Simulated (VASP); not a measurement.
# MgO in VASP: relaxation of the atoms with PBE

Aim: the relaxation of the atoms of MgO with PBE.

All numbers are computed with VASP 6.6.1; they aren't measurements. Logs are shortened: lines on timing, memory, paths and dates and some standing lists are left out, and cuts for length are marked.

### 1 Starting point

The cell holds a slab with vacuum, 10 atoms: a = 3.001 Å, b = 4.244 Å, c = 20.002 Å, α = 90.00°, β = 90.00°, γ = 90.00°.

The cell was built by a generator and needn't be a form met in nature.

### 2 Relaxation of the atoms, PBE

INCAR reads:

```
PREC = Accurate
ENCUT = 700
EDIFF = 1E-6
ISMEAR = 0
SIGMA = 0.03
LREAL = False
LASPH = True
NELM = 120
ALGO = Fast
ISIF = 2
LWAVE = False
LCHARG = False
LDIPOL = True
IDIPOL = 3
DIPOL = 0.5 0.5 0.500
GGA = PE
IBRION = 2
NSW = 90
EDIFFG = -0.01
KPAR = 4
```

KPOINTS reads:

```
Automatic mesh
0
Gamma
  9 6 1
```

POSCAR reads:

```
MgO
1.0
    3.0011591500      0.0000000000      0.0000000000
    0.0000000000      4.2442800000      0.0000000000
    0.0000000000      0.0000000000     20.0023372100
Mg O
5 5
Direct
    0.0000000000      0.0000000000      0.3499591000
    0.5000000000      0.5000000000      0.4249795500
    1.0000000000      0.0000000000      0.5000000000
    0.5000000000      0.5000000000      0.5750204500
    1.0000000000      0.0000000000      0.6500409000
    0.0000000000      0.5000000000      0.3499591000
    0.5000000000      1.0000000000      0.4249795500
    0.0000000000      0.5000000000      0.5000000000
    0.5000000000      0.0000000000      0.5750204500
    0.0000000000      0.5000000000      0.6500409000
```

Potentials or basis: VASP PAW PBE potentials, release 64 (Mg, O).

On the command line:

```console
$ cat potpaw_PBE.64/Mg/POTCAR potpaw_PBE.64/O/POTCAR > POTCAR
$ mpirun -np 4 vasp_std > vasp.out
```

OUTCAR:

```text
PREC = Accurate
   ENCUT = 700
   EDIFF = 1E-6
   ISMEAR = 0
   LREAL = False
   LASPH = True
   NELM = 120
   ISIF = 2
   GGA = PE
   IBRION = 2
   NSW = 90
   EDIFFG = -0.01

 ion  position               nearest neighbor table
   1  0.000  0.000  0.350-   6 2.12   6 2.12   7 2.12   7 2.12   2 3.00   2 3.00   2 3.00   2 3.00
                             3 3.00
   2  0.500  0.500  0.425-   7 2.12   7 2.12   8 2.12   8 2.12   6 2.12   6 2.12   3 3.00   3 3.00
                             3 3.00   3 3.00   1 3.00   1 3.00   1 3.00   1 3.00   4 3.00
   3  0.000  0.000  0.500-   8 2.12   8 2.12   9 2.12   7 2.12   7 2.12   9 2.12   4 3.00   4 3.00
                             2 3.00   4 3.00   2 3.00   2 3.00   2 3.00   4 3.00   1 3.00   5 3.00
   4  0.500  0.500  0.575-   9 2.12   9 2.12   8 2.12   8 2.12  10 2.12  10 2.12   3 3.00   3 3.00
                             3 3.00   3 3.00   5 3.00   5 3.00   5 3.00   5 3.00   2 3.00
   5  0.000  0.000  0.650-  10 2.12  10 2.12   9 2.12   9 2.12   4 3.00   4 3.00   4 3.00   4 3.00
                             3 3.00
   6  0.000  0.500  0.350-   1 2.12   1 2.12   2 2.12   2 2.12
   7  0.500  0.000  0.425-   2 2.12   2 2.12   3 2.12   3 2.12   1 2.12   1 2.12
   8  0.000  0.500  0.500-   3 2.12   3 2.12   4 2.12   2 2.12   2 2.12   4 2.12
   9  0.500  0.000  0.575-   4 2.12   4 2.12   3 2.12   3 2.12   5 2.12   5 2.12
  10  0.000  0.500  0.650-   5 2.12   5 2.12   4 2.12   4 2.12

  LATTYP: Found a simple orthorhombic cell.
 ALAT       =     3.0011591500
 B/A-ratio  =     1.4142135714
 C/A-ratio  =     6.6648705418

  Lattice vectors:

 A1 = (   3.0011591500,   0.0000000000,   0.0000000000)
 A2 = (   0.0000000000,   4.2442800000,   0.0000000000)
 A3 = (   0.0000000000,   0.0000000000,  20.0023372100)

Analysis of symmetry for initial positions (statically):
=====================================================================
 Subroutine PRICEL returns:
 Original cell was already a primitive cell.

 Routine SETGRP: Setting up the symmetry group for a
 simple orthorhombic supercell.

 Subroutine GETGRP returns: Found  8 space group operations
 (whereof  8 operations were pure point group operations)
 out of a pool of  8 trial point group operations.

The static configuration has the point symmetry D_2h.

Analysis of symmetry for dynamics (positions and initial velocities):
=====================================================================
 Subroutine PRICEL returns:
 Original cell was already a primitive cell.

 Routine SETGRP: Setting up the symmetry group for a
 simple orthorhombic supercell.

 Subroutine GETGRP returns: Found  8 space group operations
 (whereof  8 operations were pure point group operations)
 out of a pool of  8 trial point group operations.

The dynamic configuration has the point symmetry D_2h.

 Subroutine INISYM returns: Found  8 space group operations
 (whereof  8 operations are pure point group operations),
 and found     1 'primitive' translations

----------------------------------------------------------------------------------------

                                     Primitive cell

  volume of cell :     254.7850

  direct lattice vectors                    reciprocal lattice vectors
     3.001159150  0.000000000  0.000000000     0.333204589  0.000000000  0.000000000
     0.000000000  4.244280000  0.000000000     0.000000000  0.235611223  0.000000000
     0.000000000  0.000000000 20.002337210     0.000000000  0.000000000  0.049994158

  length of vectors
     3.001159150  4.244280000 20.002337210     0.333204589  0.235611223  0.049994158

  position of ions in fractional coordinates (direct lattice)
     0.000000000  0.000000000  0.349959100
     0.500000000  0.500000000  0.424979550
     0.000000000  0.000000000  0.500000000
     0.500000000  0.500000000  0.575020450
     0.000000000  0.000000000  0.650040900
     0.000000000  0.500000000  0.349959100
     0.500000000  0.000000000  0.424979550
     0.000000000  0.500000000  0.500000000
     0.500000000  0.000000000  0.575020450
     0.000000000  0.500000000  0.650040900

  ion indices of the primitive-cell ions
   primitive index   ion index
                 1           1
                 2           2
                 3           3
                 4           4
                 5           5
                 6           6
                 7           7
                 8           8
                 9           9
                10          10

----------------------------------------------------------------------------------------

 KPOINTS: Automatic mesh

Automatic generation of k-mesh.
 Grid dimensions read from file:
 generate k-points for:    9    6    1

 Generating k-lattice:

  Cartesian coordinates                     Fractional coordinates (reciprocal lattice)
     0.037022732  0.000000000  0.000000000     0.111111111  0.000000000  0.000000000
     0.000000000  0.039268537  0.000000000     0.000000000  0.166666667  0.000000000
     0.000000000  0.000000000  0.049994158     0.000000000  0.000000000  1.000000000

  Length of vectors
     0.037022732  0.039268537  0.049994158

  Shift w.r.t. Gamma in fractional coordinates (k-lattice)
     0.000000000  0.000000000  0.000000000

 Subroutine IBZKPT returns following result:
 ===========================================

 Found     20 irreducible k-points:

 Following reciprocal coordinates:
            Coordinates               Weight
  0.000000  0.000000  0.000000      1.000000
  0.111111  0.000000  0.000000      2.000000
  0.222222  0.000000  0.000000      2.000000
  0.333333  0.000000  0.000000      2.000000
  0.444444  0.000000  0.000000      2.000000
  0.000000  0.166667  0.000000      2.000000
[... 12 lines left out ...]
  0.333333  0.500000  0.000000      2.000000
  0.444444  0.500000  0.000000      2.000000
   k-points           NKPTS =     20   k-points in BZ     NKDIM =     20   number of bands    NBANDS=     26
   number of dos      NEDOS =    301   number of ions     NIONS =     10
   total plane-waves  NPLWV = 201600
   dimension x,y,z NGX =    28 NGY =   40 NGZ =  180
   dimension x,y,z NGXF=    56 NGYF=   80 NGZF=  360
   ions per type =               5   5
   NGX,Y,Z   is equivalent  to a cutoff of  15.51, 15.67, 14.96 a.u.
   NGXF,Y,Z  is equivalent  to a cutoff of  31.02, 31.34, 29.92 a.u.
 SYSTEM =  unknown system
   PREC   = accura    normal or accurate (medium, high low for compatibility)
   ISTART =      0    job   : 0-new  1-cont  2-samecut
   ICHARG =      2    charge: 1-file 2-atom 10-const
   ISPIN  =      1    spin polarized calculation?
   LNONCOLLINEAR =      F non collinear calculations
   LSORBIT =      F    spin-orbit coupling
   LASPH  =      T    aspherical Exc in radial PAW
   ENCUT  =  700.0 eV  51.45 Ry    7.17 a.u.   6.47  9.16 43.15*2*pi/ulx,y,z
   NELM   =    120;   NELMIN=  2; NELMDL= -5     # of ELM steps
   EDIFF  = 0.1E-05   stopping-criterion for ELM
   LREAL  =      F    real-space projection
   EDIFFG = -.1E-01   stopping-criterion for IOM
   NSW    =     90    number of steps for IOM
   IBRION =      2    ionic relax: 0-MD 1-quasi-New 2-CG
   NFREE  =      1    steps in history (QN), initial steepest desc. (CG)
   ISIF   =      2    stress and relaxation
   ISYM   =      2    0-nonsym 1-usesym 2-fastsym
   POTIM  = 0.5000    time-step for ionic-motion
   TEBEG  =    0.0;   TEEND  =   0.0 temperature during run
   PSTRESS=    0.0 pullay stress
   NELECT =      40.0000    total number of electrons
   NUPDOWN=      -1.0000    fix difference up-down
   EMIN   =  10.00;   EMAX   =-10.00  energy-range for DOS
   EFERMI =   0.00;   METHOD = LEGACY
   ISMEAR =     0;   SIGMA  =   0.03  broadening in eV -4-tet -1-fermi 0-gaus
   EFERMI_NEDOS =   21; number of points for ismear=-14 and -15
   IALGO  =     68    algorithm
   IMIX   =      4    mixing-type and parameters
     AMIX     =   0.40;   BMIX     =  1.00
     AMIX_MAG =   1.60;   BMIX_MAG =  1.00
  volume/ion in A,a.u.               =      25.48       171.94
  Fermi-wavevector in a.u.,A,eV,Ry     =   0.883155  1.668921 10.612036  0.779963
  Thomas-Fermi vector in A             =   2.003883
   LORBIT       =      0    0 simple, 1 ext, 2 COOP (PROOUT), +10 PAW based schemes
   GGA     = PE    functional components
   LHFCALC =     F    Hartree Fock is set to
   AEXX    =    0.0000 exact exchange contribution
   IVDW    =     0    specifies the selected vdW correction
   LEPSILON=     F    determine dielectric tensor
   LRPA    =     F    only Hartree local field effects (RPA)
 conjugate gradient relaxation of ions
 non-spin polarized calculation
 RMM-DIIS sequential band-by-band and
 Gauss-broadening in eV      SIGMA  =   0.03
  energy-cutoff  :      700.00
  volume of cell :      254.78
 maximum number of plane-waves:     10772
 NGX is ok and might be reduce to    28
   NGX = 13   NGY = 19   NGZ = 87

--------------------------------------- Ionic step        1  -------------------------------------------

 number of electron      39.9999997 magnetization

 Free energy of the ion-electron system (eV)
  ---------------------------------------------------
  ext. energy  EPLUGINS =         0.00000000
  ---------------------------------------------------
  free energy    TOTEN  =       -55.86907894 eV

  energy without entropy =      -55.86907894  energy(sigma->0) =      -55.86907894

------------------------ aborting loop because EDIFF is reached ----------------------------------------

  FORCE on cell =-STRESS in cart. coord.  units (eV):
  Direction    XX          YY          ZZ          XY          YZ          ZX
  --------------------------------------------------------------------------------------
  -------------------------------------------------------------------------------------
  Total        4.8535371    -12.2327459     -3.6596056      0.0000000      0.0000000      0.0000000
  in kB       30.5207454    -76.9238014    -23.0128848      0.0000000      0.0000000      0.0000000
  external PRESSURE =     -23.1386469 kB  Pullay stress =       0.0000000 kB
[... 293 lines left out ...]
  energy  without entropy=      -56.1042232023  energy(sigma->0) =      -56.10422320

--------------------------------------- Ionic step        8  -------------------------------------------

 number of electron      40.0000001 magnetization

 dipolmoment           0.000000      0.000000     -0.000000 electrons x Angstroem

------------------------ aborting loop because EDIFF is reached ----------------------------------------

  FORCE on cell =-STRESS in cart. coord.  units (eV):
  Direction    XX          YY          ZZ          XY          YZ          ZX
  --------------------------------------------------------------------------------------
  -------------------------------------------------------------------------------------
  Total        6.6470572    -10.3890937     -0.3243117      0.0000000      0.0000000      0.0000000
  in kB       41.7990295    -65.3302690     -2.0393859      0.0000000      0.0000000      0.0000000
  external PRESSURE =      -8.5235418 kB  Pullay stress =       0.0000000 kB
[... 29 lines left out ...]
  energy  without entropy=      -56.1043645215  energy(sigma->0) =      -56.10436452

--------------------------------------- Ionic step        9  -------------------------------------------

 number of electron      40.0000000 magnetization

 dipolmoment           0.000000      0.000000      0.000000 electrons x Angstroem

 Free energy of the ion-electron system (eV)
  ---------------------------------------------------
  ext. energy  EPLUGINS =         0.00000000
  ---------------------------------------------------
  free energy    TOTEN  =       -56.10481618 eV

  energy without entropy =      -56.10481618  energy(sigma->0) =      -56.10481618

 E-fermi :  -1.2580     XC(G=0):  -4.9210

 val. band max:       -1.3974896250   @ k =   0.0000   0.0000   0.0000
 cond. band min:       0.4642686398   @ k =   0.0000   0.0000   0.0000
 fundamental gap:      1.8617582648
 Fermi energy:        -1.2580080444

 k-point     1 :       0.0000    0.0000    0.0000
  band No.  band energies     occupation
      1     -19.4659      2.00000
      2     -19.0785      2.00000
      3     -17.9329      2.00000
      4     -17.1581      2.00000
      5     -17.1501      2.00000
      6      -6.0761      2.00000
[... 569 lines left out ...]
     25       6.3668      0.00000
     26       7.1619      0.00000

------------------------ aborting loop because EDIFF is reached ----------------------------------------

 vacuum level on the upper side and lower side of the slab       (xc-potential included)        -0.009        -0.009

  FORCE on cell =-STRESS in cart. coord.  units (eV):
  Direction    XX          YY          ZZ          XY          YZ          ZX
  --------------------------------------------------------------------------------------
  -------------------------------------------------------------------------------------
  Total        6.6461937    -10.3774637     -0.2389879     -0.0000000      0.0000000      0.0000000
  in kB       41.7936000    -65.2571356     -1.5028401     -0.0000000      0.0000000      0.0000000
  external PRESSURE =      -8.3221253 kB  Pullay stress =       0.0000000 kB

 VOLUME and BASIS-vectors are now :
 -----------------------------------------------------------------------------
  energy-cutoff  :      700.00
  volume of cell :      254.78
      direct lattice vectors                 reciprocal lattice vectors
     3.001159150  0.000000000  0.000000000     0.333204589  0.000000000  0.000000000
     0.000000000  4.244280000  0.000000000     0.000000000  0.235611223  0.000000000
     0.000000000  0.000000000 20.002337210     0.000000000  0.000000000  0.049994158
[... 16 lines left out ...]
  FREE ENERGIE OF THE ION-ELECTRON SYSTEM (eV)
  ---------------------------------------------------
  free  energy   TOTEN  =       -56.1048161792 eV

  energy  without entropy=      -56.1048161792  energy(sigma->0) =      -56.10481618

 reached required accuracy - stopping structural energy minimisation

 vacuum level on the upper side and lower side of the slab         3.221         3.221
```

Wall time 6.4 min (4 MPI ranks of Intel Xeon Platinum 8488C (Sapphire Rapids), shared host); peak memory 0.61 GiB.

What came out:

```yaml
Free_energy: -56.1048 eV
Energy_gained_by_relaxing: 23.6 meV/atom
Ionic_steps: 9
Largest_force_after_relaxing: 0.007 eV/Å
Band_gap_on_the_k_mesh: 1.86 eV, direct
```

Forces in eV/Å, atoms in the order of the input:
```
Mg   0.000  0.000 -0.005
Mg   0.000  0.000  0.005
Mg   0.000  0.000  0.000
Mg   0.000  0.000 -0.005
Mg   0.000  0.000  0.005
O    0.000  0.000  0.007
O    0.000  0.000 -0.006
O    0.000  0.000  0.000
O    0.000  0.000  0.006
O    0.000  0.000 -0.007
```

Step by step:
```csv
step,energy change (eV),largest force (eV/Å),pressure (GPa)
1,0.0000,1.1507,-2.31
2,-0.1784,0.5738,-1.80
3,-0.2272,0.1914,-1.22
4,-0.2306,0.1083,-1.14
5,-0.2306,0.1082,-1.14
6,-0.2328,0.0870,-1.07
7,-0.2351,0.0426,-0.91
8,-0.2353,0.0471,-0.85
9,-0.2357,0.0073,-0.83
```

Final structure:
```
Mg O
1.0
     3.00116    0.00000    0.00000
     0.00000    4.24428    0.00000
     0.00000    0.00000   20.00234
Mg O
5 5
Direct
  0.00000 0.00000 0.35631
  0.50000 0.50000 0.42154
  0.00000 0.00000 0.50000
  0.50000 0.50000 0.57846
  0.00000 0.00000 0.64369
  0.00000 0.50000 0.35203
  0.50000 0.00000 0.42406
  0.00000 0.50000 0.50000
  0.50000 0.00000 0.57594
  0.00000 0.50000 0.64797
```
